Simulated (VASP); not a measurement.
# Ni in VASP: a series of runs

The runs below take Ni through work function, with PBEsol.

Everything below comes from runs of VASP 6.6.1. Logs are shortened: lines on timing, memory, paths and dates and some standing lists are left out, and cuts for length are marked.

**1. The structure**

The cell holds a slab with vacuum, 7 atoms: a = 2.489 Å, b = 2.489 Å, c = 28.194 Å, α = 90.00°, β = 90.00°, γ = 60.00°.

The cell was built by a generator and needn't be a form met in nature.

**2. Work function, PBEsol, collinear spin, ferromagnetic start**

Contents of INCAR:

```
SYSTEM = Ni
  PREC = Accurate
  ENCUT = 520
  EDIFF = 1E-6
  ISMEAR = -1
  SIGMA = 0.03
  LREAL = .FALSE.
  LASPH = .TRUE.
  NELM = 150
  ALGO = Normal
  ISIF = 2
  LWAVE = .FALSE.
  LCHARG = .FALSE.
  ISPIN = 2
  MAGMOM = 0.8 0.8 0.8 0.8 0.8 0.8 0.8
  LORBIT = 11
  LMAXMIX = 4
  LDIPOL = .TRUE.
  IDIPOL = 3
  DIPOL = 0.5 0.5 0.500
  GGA = PS
  LVHAR = .TRUE.
  LVACPOTAV = .TRUE.
```

Contents of KPOINTS:

```
Automatic mesh
0
G
  16 16 1
  0 0 0
```

Contents of POSCAR:

```
Ni
1.0
    2.4890158700      0.0000000000      0.0000000000
    1.2445079350      2.1555509740      0.0000000000
    0.0000000000      0.0000000000     28.1936376838
Ni
7
Direct
    0.0000000000      0.0000000000      0.2837519617
    0.3333333333      0.3333333333      0.3558346411
   -0.3333333333      0.6666666667      0.4279173206
    0.0000000000      0.0000000000      0.5000000000
    0.3333333333      0.3333333333      0.5720826794
   -0.3333333333      0.6666666667      0.6441653589
    0.0000000000      0.0000000000      0.7162480383
```

Potentials or basis: VASP PAW PBE potentials, release 64 (Ni).

Command:

```
$ cat potpaw_PBE.64/Ni/POTCAR > POTCAR
$ mpirun -np 1 vasp_std > vasp.out
```

OUTCAR:

```text
SYSTEM = Ni
   PREC = Accurate
   ENCUT = 520
   EDIFF = 1E-6
   ISMEAR = -1
   LREAL = .FALSE.
   LASPH = .TRUE.
   NELM = 150
   ISIF = 2
   ISPIN = 2
   LORBIT = 11
   GGA = PS

 ion  position               nearest neighbor table
   1  0.000  0.000  0.284-   2 2.49   2 2.49   2 2.49
   2  0.333  0.333  0.356-   1 2.49   1 2.49   1 2.49   3 2.49   3 2.49   3 2.49
   3  0.667  0.667  0.428-   4 2.49   4 2.49   4 2.49   2 2.49   2 2.49   2 2.49
   4  0.000  0.000  0.500-   3 2.49   5 2.49   3 2.49   5 2.49   5 2.49   3 2.49
   5  0.333  0.333  0.572-   4 2.49   4 2.49   4 2.49   6 2.49   6 2.49   6 2.49
   6  0.667  0.667  0.644-   7 2.49   7 2.49   7 2.49   5 2.49   5 2.49   5 2.49
   7  0.000  0.000  0.716-   6 2.49   6 2.49   6 2.49

  LATTYP: Found a hexagonal cell.
 ALAT       =     2.4890158701
 C/A-ratio  =    11.3272229487

  Lattice vectors:

 A1 = (  -1.2445079350,  -2.1555509740,   0.0000000000)
 A2 = (   2.4890158700,   0.0000000000,   0.0000000000)
 A3 = (   0.0000000000,   0.0000000000,  28.1936376838)

Analysis of symmetry for initial positions (statically):
=====================================================================
 Subroutine PRICEL returns:
 Original cell was already a primitive cell.

 Routine SETGRP: Setting up the symmetry group for a
 hexagonal supercell.

 Subroutine GETGRP returns: Found 12 space group operations
 (whereof 12 operations were pure point group operations)
 out of a pool of 24 trial point group operations.

The static configuration has the point symmetry D_3d.

Analysis of symmetry for dynamics (positions and initial velocities):
=====================================================================
 Subroutine PRICEL returns:
 Original cell was already a primitive cell.

 Routine SETGRP: Setting up the symmetry group for a
 hexagonal supercell.

 Subroutine GETGRP returns: Found 12 space group operations
 (whereof 12 operations were pure point group operations)
 out of a pool of 24 trial point group operations.

The dynamic configuration has the point symmetry D_3d.

Analysis of structural, dynamic, and magnetic symmetry:
=====================================================================
 Subroutine PRICEL returns:
 Original cell was already a primitive cell.

 Routine SETGRP: Setting up the symmetry group for a
 hexagonal supercell.

 Subroutine GETGRP returns: Found 12 space group operations
 (whereof 12 operations were pure point group operations)
 out of a pool of 24 trial point group operations.

The overall configuration has the point symmetry D_3d.

 Subroutine INISYM returns: Found 12 space group operations
 (whereof 12 operations are pure point group operations),
 and found     1 'primitive' translations

----------------------------------------------------------------------------------------

                                     Primitive cell

  volume of cell :     151.2645

  direct lattice vectors                    reciprocal lattice vectors
     2.489015870  0.000000000  0.000000000     0.401765217 -0.231959256  0.000000000
     1.244507935  2.155550974  0.000000000     0.000000000  0.463918512  0.000000000
     0.000000000  0.000000000 28.193637684     0.000000000  0.000000000  0.035468995

  length of vectors
     2.489015870  2.489015870 28.193637684     0.463918512  0.463918512  0.035468995

  position of ions in fractional coordinates (direct lattice)
     0.000000000  0.000000000  0.283751962
     0.333333333  0.333333333  0.355834641
     0.666666667  0.666666667  0.427917321
     0.000000000  0.000000000  0.500000000
     0.333333333  0.333333333  0.572082679
     0.666666667  0.666666667  0.644165359
     0.000000000  0.000000000  0.716248038

  ion indices of the primitive-cell ions
   primitive index   ion index
                 1           1
                 2           2
                 3           3
                 4           4
                 5           5
                 6           6
                 7           7

----------------------------------------------------------------------------------------

[... 54 lines left out ...]
   dimension x,y,z NGX =    20 NGY =   20 NGZ =  210
   dimension x,y,z NGXF=    40 NGYF=   40 NGZF=  420
   ions per type =               7
   NGX,Y,Z   is equivalent  to a cutoff of  13.36, 13.36, 12.38 a.u.
   NGXF,Y,Z  is equivalent  to a cutoff of  26.72, 26.72, 24.77 a.u.
 SYSTEM =  Ni
   PREC   = accura    normal or accurate (medium, high low for compatibility)
   ISTART =      0    job   : 0-new  1-cont  2-samecut
   ICHARG =      2    charge: 1-file 2-atom 10-const
   ISPIN  =      2    spin polarized calculation?
   LNONCOLLINEAR =      F non collinear calculations
   LSORBIT =      F    spin-orbit coupling
   LASPH  =      T    aspherical Exc in radial PAW
   ENCUT  =  520.0 eV  38.22 Ry    6.18 a.u.   4.63  4.63 52.42*2*pi/ulx,y,z
   NELM   =    150;   NELMIN=  2; NELMDL= -5     # of ELM steps
   EDIFF  = 0.1E-05   stopping-criterion for ELM
   LREAL  =      F    real-space projection
   EDIFFG = 0.1E-04   stopping-criterion for IOM
   NSW    =      0    number of steps for IOM
   IBRION =     -1    ionic relax: 0-MD 1-quasi-New 2-CG
   NFREE  =      0    steps in history (QN), initial steepest desc. (CG)
   ISIF   =      2    stress and relaxation
   ISYM   =      2    0-nonsym 1-usesym 2-fastsym
   POTIM  = 0.5000    time-step for ionic-motion
   TEBEG  =    0.0;   TEEND  =   0.0 temperature during run
   PSTRESS=    0.0 pullay stress
   NELECT =      70.0000    total number of electrons
   NUPDOWN=      -1.0000    fix difference up-down
   EMIN   =  10.00;   EMAX   =-10.00  energy-range for DOS
   EFERMI =   0.00;   METHOD = LEGACY
   ISMEAR =    -1;   SIGMA  =   0.03  broadening in eV -4-tet -1-fermi 0-gaus
   EFERMI_NEDOS =   21; number of points for ismear=-14 and -15
   IALGO  =     38    algorithm
   IMIX   =      4    mixing-type and parameters
     AMIX     =   0.40;   BMIX     =  1.00
     AMIX_MAG =   1.60;   BMIX_MAG =  1.00
  volume/ion in A,a.u.               =      21.61       145.83
  Fermi-wavevector in a.u.,A,eV,Ry     =   1.266276  2.392915 21.816339  1.603456
  Thomas-Fermi vector in A             =   2.399486
   LORBIT       =     11    0 simple, 1 ext, 2 COOP (PROOUT), +10 PAW based schemes
   GGA     = PS    functional components
   LHFCALC =     F    Hartree Fock is set to
   AEXX    =    0.0000 exact exchange contribution
   IVDW    =     0    specifies the selected vdW correction
   LEPSILON=     F    determine dielectric tensor
   LRPA    =     F    only Hartree local field effects (RPA)
 spin polarized calculation
  energy-cutoff  :      520.00
  volume of cell :      151.26
 maximum number of plane-waves:      4126
   NGX =  9   NGY =  9   NGZ =105

 dipolmoment           0.000000      0.000000      0.000000 electrons x Angstroem

 number of electron      70.0000024 magnetization       4.2994422

 dipolmoment           0.000000      0.000000     -0.000000 electrons x Angstroem

 Free energy of the ion-electron system (eV)
  ---------------------------------------------------
  ext. energy  EPLUGINS =         0.00000000
  ---------------------------------------------------
  free energy    TOTEN  =       -41.28944875 eV

  energy without entropy =      -41.25085692  energy(sigma->0) =      -41.27015283

 E-fermi :   2.1180     XC(G=0):  -7.4036

 val. band max:        2.1166585327   @ k =   0.5000   0.1875   0.0000
 cond. band min:       2.1204564160   @ k =   0.2500   0.0000   0.0000
 fundamental gap:      0.0037978832
 Fermi energy:         2.1179522737

 spin component 1

 k-point     1 :       0.0000    0.0000    0.0000
  band No.  band energies     occupation
      1      -6.7601      1.00000
      2      -6.2427      1.00000
      3      -5.4268      1.00000
      4      -4.4308      1.00000
      5      -3.4689      1.00000
      6      -2.8896      1.00000
[... 1141 lines left out ...]
     44      10.4508      0.00000
     45      10.9759      0.00000

 [... further k-points ...]

 spin component 2

 k-point     1 :       0.0000    0.0000    0.0000
  band No.  band energies     occupation
      1      -6.7800      1.00000
      2      -6.2631      1.00000
      3      -5.4412      1.00000
      4      -4.4221      1.00000
      5      -3.3786      1.00000
      6      -2.6339      1.00000
[... 1141 lines left out ...]
     44      10.5645      0.00000
     45      11.1257      0.00000

 [... further k-points ...]

------------------------ aborting loop because EDIFF is reached ----------------------------------------

  FORCE on cell =-STRESS in cart. coord.  units (eV):
  Direction    XX          YY          ZZ          XY          YZ          ZX
  --------------------------------------------------------------------------------------
  -------------------------------------------------------------------------------------
  Total       -6.4694727     -6.4694727     -4.8216801      0.0000000     -0.0000000      0.0000000
  in kB      -68.5239500    -68.5239500    -51.0707107      0.0000000     -0.0000000      0.0000000
  external PRESSURE =     -62.7062036 kB  Pullay stress =       0.0000000 kB

 VOLUME and BASIS-vectors are now :
 -----------------------------------------------------------------------------
  energy-cutoff  :      520.00
  volume of cell :      151.26
      direct lattice vectors                 reciprocal lattice vectors
     2.489015870  0.000000000  0.000000000     0.401765217 -0.231959256  0.000000000
     1.244507935  2.155550974  0.000000000     0.000000000  0.463918512  0.000000000
     0.000000000  0.000000000 28.193637684     0.000000000  0.000000000  0.035468995

 POSITION                                       TOTAL-FORCE (eV/Angst)
 -----------------------------------------------------------------------------------
      0.00000      0.00000      8.00000        -0.000000     -0.000000      0.485384
      1.24451      0.71852     10.03227        -0.000000     -0.000000     -0.118221
      2.48902      1.43703     12.06455         0.000000      0.000000     -0.034692
      0.00000      0.00000     14.09682        -0.000000     -0.000000      0.000000
      1.24451      0.71852     16.12909        -0.000000     -0.000000      0.034692
      2.48902      1.43703     18.16136         0.000000      0.000000      0.118221
      0.00000      0.00000     20.19364        -0.000000     -0.000000     -0.485384
 -----------------------------------------------------------------------------------
    total drift:                               -0.000000      0.000000     -0.000000

  FREE ENERGIE OF THE ION-ELECTRON SYSTEM (eV)
  ---------------------------------------------------
  free  energy   TOTEN  =       -41.2894487485 eV

  energy  without entropy=      -41.2508569172  energy(sigma->0) =      -41.27015283

 vacuum level on the upper side and lower side of the slab         7.278         7.278

 total charge

# of ion       s       p       d       tot
------------------------------------------
    1        0.489   0.382   8.303   9.174
    2        0.494   0.496   8.311   9.301
    3        0.498   0.499   8.312   9.309
    4        0.498   0.500   8.312   9.311
    5        0.498   0.499   8.312   9.309
    6        0.494   0.496   8.311   9.301
    7        0.489   0.382   8.303   9.174
--------------------------------------------------
tot          3.460   3.255  58.164  64.878

 magnetization (x)

# of ion       s       p       d       tot
------------------------------------------
    1       -0.007  -0.025   0.680   0.648
    2       -0.008  -0.026   0.680   0.646
    3       -0.007  -0.025   0.637   0.605
    4       -0.007  -0.024   0.630   0.599
    5       -0.007  -0.025   0.637   0.605
    6       -0.008  -0.026   0.680   0.646
    7       -0.007  -0.025   0.680   0.648
--------------------------------------------------
tot         -0.051  -0.174   4.622   4.397
```

It took 22 min on 1 thread of Intel Xeon 6975P-C (Granite Rapids), shared host; peak memory 0.5 GiB.

Results:

```
Free energy                                           : -41.2894 eV
Largest force                                         : 0.485 eV/Å
Band gap on the k mesh                                : none (metal or under the smearing width)
Net moment                                            : 4.30 μB per cell
Site moments                                          : Ni +0.65, +0.60 μB
Valence electrons inside the program's atomic spheres : Ni 9.17, 9.30, 9.31
Work function of the upper face                       : 5.16 eV
Work function of the lower face                       : 5.16 eV
```

Forces on the atoms (eV/Å):
```
Ni   0.000  0.000  0.485
Ni   0.000  0.000 -0.118
Ni   0.000  0.000 -0.035
Ni   0.000  0.000  0.000
Ni   0.000  0.000  0.035
Ni   0.000  0.000  0.118
Ni   0.000  0.000 -0.485
```

Caveat: the PAW data sets were made with another functional, which shifts forces and pressure a little.

**3. Work function, PBEsol**

Contents of INCAR:

```
SYSTEM = Ni
  PREC = Accurate
  ENCUT = 520
  EDIFF = 1E-6
  ISMEAR = 1
  SIGMA = 0.1
  LREAL = .FALSE.
  LASPH = .TRUE.
  NELM = 150
  ALGO = Normal
  ISIF = 2
  LWAVE = .FALSE.
  LCHARG = .FALSE.
  LDIPOL = .TRUE.
  IDIPOL = 3
  DIPOL = 0.5 0.5 0.500
  GGA = PS
  LVHAR = .TRUE.
  LVACPOTAV = .TRUE.
```

KPOINTS is that of step 2.

POSCAR is that of step 2.

Potentials or basis: VASP PAW PBE potentials, release 64 (Ni).

Command:

```
$ cat potpaw_PBE.64/Ni/POTCAR > POTCAR
$ mpirun -np 1 vasp_std > vasp.out
```

OUTCAR:

```text
SYSTEM = Ni
   PREC = Accurate
   ENCUT = 520
   EDIFF = 1E-6
   ISMEAR = 1
   LREAL = .FALSE.
   LASPH = .TRUE.
   NELM = 150
   ISIF = 2
   GGA = PS

 ion  position               nearest neighbor table
   1  0.000  0.000  0.284-   2 2.49   2 2.49   2 2.49
   2  0.333  0.333  0.356-   1 2.49   1 2.49   1 2.49   3 2.49   3 2.49   3 2.49
   3  0.667  0.667  0.428-   4 2.49   4 2.49   4 2.49   2 2.49   2 2.49   2 2.49
[... 1299 lines left out ...]
  Total       -7.1052090     -7.1052090     -5.0288948      0.0000000     -0.0000000     -0.0000000
  in kB      -75.2575998    -75.2575998    -53.2655055      0.0000000     -0.0000000     -0.0000000
  external PRESSURE =     -67.9269017 kB  Pullay stress =       0.0000000 kB

 VOLUME and BASIS-vectors are now :
 -----------------------------------------------------------------------------
  energy-cutoff  :      520.00
  volume of cell :      151.26
      direct lattice vectors                 reciprocal lattice vectors
     2.489015870  0.000000000  0.000000000     0.401765217 -0.231959256  0.000000000
     1.244507935  2.155550974  0.000000000     0.000000000  0.463918512  0.000000000
     0.000000000  0.000000000 28.193637684     0.000000000  0.000000000  0.035468995

 POSITION                                       TOTAL-FORCE (eV/Angst)
 -----------------------------------------------------------------------------------
      0.00000      0.00000      8.00000        -0.000000      0.000000      0.453212
      1.24451      0.71852     10.03227         0.000000      0.000000     -0.065289
      2.48902      1.43703     12.06455         0.000000     -0.000000      0.001770
      0.00000      0.00000     14.09682        -0.000000      0.000000      0.000000
      1.24451      0.71852     16.12909        -0.000000     -0.000000     -0.001770
      2.48902      1.43703     18.16136        -0.000000      0.000000      0.065289
      0.00000      0.00000     20.19364        -0.000000      0.000000     -0.453212
 -----------------------------------------------------------------------------------
    total drift:                               -0.000000      0.000000     -0.000000

  FREE ENERGIE OF THE ION-ELECTRON SYSTEM (eV)
  ---------------------------------------------------
  free  energy   TOTEN  =       -40.8244788745 eV

  energy  without entropy=      -40.8052720397  energy(sigma->0) =      -40.81807660

 vacuum level on the upper side and lower side of the slab         7.243         7.243
```

stdout:

```text
POSCAR found type information on POSCAR Ni
 POSCAR found :  1 types and       7 ions
 scaLAPACK will be used
 -----------------------------------------------------------------------------
|                                                                             |
[... 44 lines left out ...]
|     molecular-dynamics runs (even for insulators or semiconductors),        |
|     since the presence of unoccupied bands improves wavefunction            |
|     prediction and helps to suppress 'band-crossings'.                      |
|                                                                             |
 -----------------------------------------------------------------------------
```

It took 6.9 min on 1 thread of Intel Xeon 6975P-C (Granite Rapids), shared host; peak memory 0.36 GiB.

What came out:

```yaml
Free_energy: -40.8245 eV
Largest_force: 0.453 eV/Å
Band_gap_on_the_k_mesh: none (metal or under the smearing width)
Work_function_of_the_upper_face: 5.30 eV
Work_function_of_the_lower_face: 5.30 eV
```

Forces on the atoms (eV/Å):
```
Ni   0.000  0.000  0.453
Ni   0.000  0.000 -0.065
Ni   0.000  0.000  0.002
Ni   0.000  0.000  0.000
Ni   0.000  0.000 -0.002
Ni   0.000  0.000  0.065
Ni   0.000  0.000 -0.453
```

Levels at points of the mesh, in eV from the Fermi level:
| k point | band 32 | band 33 | band 34 | band 35 | band 36 | band 37 | band 38 | band 39 |
| --- | --- | --- | --- | --- | --- | --- | --- | --- |
| (0.00, 0.00, 0.00) | -0.66 | -0.66 | -0.48 | -0.48 | -0.25 | -0.25 | -0.06 | -0.06 |
| (0.50, 0.00, 0.00) | 0.07 | 0.12 | 0.17 | 0.18 | 0.52 | 1.39 | 2.10 | 2.57 |

Caveat: the PAW data sets were made with another functional, which shifts forces and pressure a little; the run has no spin polarisation. Spin polarisation is off, so any magnetic state and its effect on volume and gap are missing.
